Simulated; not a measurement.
LuAg: one input, then a changed one

The cell was built from the CsCl type and relaxed in the same program; it needn't be a known or the stable phase. The listed cell was then made from it by scaling, straining or moving an atom.

First run: DFT, PBE, PAW with the program's default frozen-core files, scalar-relativistic.

Command: `dft run input.yaml --threads 1 --pin off --max-ram 2048MiB --backend cpu --events-out ev --progress --plain --runs-dir out` The run took 18 s on 1 thread of Intel(R) Xeon(R) Processor @ 2.50GHz (Skylake/Cascade Lake) (shared host), peak memory 0.48 GiB.

```yaml
crystal:
  lattice:
    - [3.6138671719, 0.0, 0.0]
    - [0.0, 3.6138671719, 0.0]
    - [0.0, 0.0, 3.6138671719]
  atoms:
    - { symbol: Ag, position: [0.0, 0.0, 0.0] }
    - { symbol: Lu, position: [0.5, 0.5, 0.5] }
kpoints:
  mp_grid: { grid: [12, 12, 12] }
scf:
  occupations: { method: fermi_dirac, width: 0.08 }
hamiltonian:
  xc: pbe
  pseudopotentials: { kind: paw }
output:
  forces: true
  stress: true
  eigenvalues: true
  efg: { contact_densities: true }
```

Result: converged; pressure -2.65 GPa; no gap on the k mesh; 7 SCF iterations.

Spin–orbit coupling is left out, though it moves levels of the heavy atoms by tenths of an eV or more.

The input is then changed:

```diff
@@ -8,5 +8,5 @@
     - { symbol: Lu, position: [0.5, 0.5, 0.5] }
 kpoints:
-  mp_grid: { grid: [12, 12, 12] }
+  mp_grid: { grid: [15, 15, 15] }
 scf:
   occupations: { method: fermi_dirac, width: 0.08 }
```

What does the second run give?

It converged; energy at zero smearing +0.7 meV/atom from the first run; pressure -2.59 GPa; no gap on the k mesh; 6 SCF iterations.

The results part of its log:

```
SCF 1 converged in 6 iterations: F = -22323.622081 eV  dr2 = 4.38e-8
  greatest PAW one-centre occupation: 1.001 electrons in one spin orbital (limit 2), on the Ag atom at site 0 (counted from 0), in its partial waves of l = 0
SCF converged after 6 iterations
Free energy (F): -22323.622081 eV
Harris-Foulkes:  -22323.622081 eV  (|F-HF|=4.13e-8)
Internal energy: -22323.595055 eV  (E = F + TS)
E sigma→0 (E₀):  -22323.608568 eV
Entropy (-TS):   -0.027026 eV (-13.513 meV/atom)
Fermi energy:    15.001743 eV
--- Per-component energies (eV) ---
  E_band       = -274.795269
  E_kinetic    = 942.050994
  E_local      = -8980.676461  (includes V_loc(G=0)·N_el)
  E_nonlocal   = 654.265426
  E_hartree    = 3828.907305
  E_xc         = -402.699175
  E_vxc        = -492.675978  (∫ρ·V_xc dr)
  E_paw        = -11274.105555  (= ΣΔE_a)
  E_vpaw       = -55.574843  (= ΣTr[D̂ρ^β])
  E_aug_tail   = 0.000343  (compensation charges beyond the density's cutoff)
  E_ewald      = -7091.337932
  E_smearing   = -0.027026  (= −TS)
  E_closure    = 0.000000  (closes the sum)
  Σ components = -22323.622081   (vs F -22323.622081, Δ=0.00e0)
--- Forces (eV/Å), atoms counted from 1 ---
  atom   1  Ag    -0.00000000    -0.00000000     0.00000000
  atom   2  Lu     0.00000000     0.00000000    -0.00000000
  max |Σ_I F_I| component: 9.99e-29 eV/Å
--- Stress (GPa, compression-positive) ---
       -2.585987      -0.000000      -0.000000
       -0.000000      -2.585987       0.000000
        0.000000       0.000000      -2.585987
  P = ⅓ Tr σ = -2.5860 GPa (-25.860 kbar)
--- PAW observables at the nuclei: V_zz in 10²¹ V/m², potentials from the cell's mean, atoms counted from 1 ---
  atom   1  Ag V_zz =    -0.000000   η = 0.0000   by run symmetry: forbidden
            electrostatic potential = -7480.053261 V   contact ρ = 948458.850029 e/Å³
  atom   2  Lu V_zz =    +0.000000   η = 0.0000   by run symmetry: forbidden
            electrostatic potential = -13869.901695 V   contact ρ = 6964925.464582 e/Å³
--- Band table (eV; the first three rows and the last of 120) ---
  k-point 0: bands = ["-77.4962", "-41.8077", "-40.9414", "-40.9414", "-40.9414", "-12.3901", "-12.3901", "-12.3901", "8.0611", "9.4656", "9.4656", "9.4656", "9.4704", "9.4704", "9.4704", "9.4920", "9.5811", "9.5811", "10.3423", "10.3423", "10.3423", "15.8103", "15.8103", "19.6247", "19.6247", "19.6247", "20.6356"]
  k-point 1: bands = ["-77.4962", "-41.8076", "-40.9416", "-40.9414", "-40.9414", "-12.3976", "-12.3895", "-12.3895", "8.1295", "9.4444", "9.4650", "9.4650", "9.4672", "9.4699", "9.4699", "9.4885", "9.6071", "9.6137", "10.3388", "10.3388", "10.3500", "15.7961", "15.7964", "19.2332", "19.2332", "19.6137", "20.3528"]
  k-point 2: bands = ["-77.4962", "-41.8072", "-40.9419", "-40.9414", "-40.9414", "-12.4190", "-12.3880", "-12.3880", "8.3313", "9.4094", "9.4599", "9.4599", "9.4606", "9.4719", "9.4719", "9.4789", "9.6796", "9.6815", "10.3291", "10.3291", "10.3715", "15.7099", "15.7553", "18.6292", "18.6292", "19.5825", "19.7886"]
  k-point 119: bands = ["-77.4958", "-41.7927", "-40.9453", "-40.9453", "-40.9453", "-12.5216", "-12.5216", "-12.5216", "9.4488", "9.4598", "9.4598", "9.4598", "9.4908", "9.4908", "9.4912", "9.8626", "9.8792", "9.8792", "10.7692", "10.7692", "13.6648", "13.8169", "13.8169", "17.5680", "20.0469", "20.0741", "20.0741"]
```
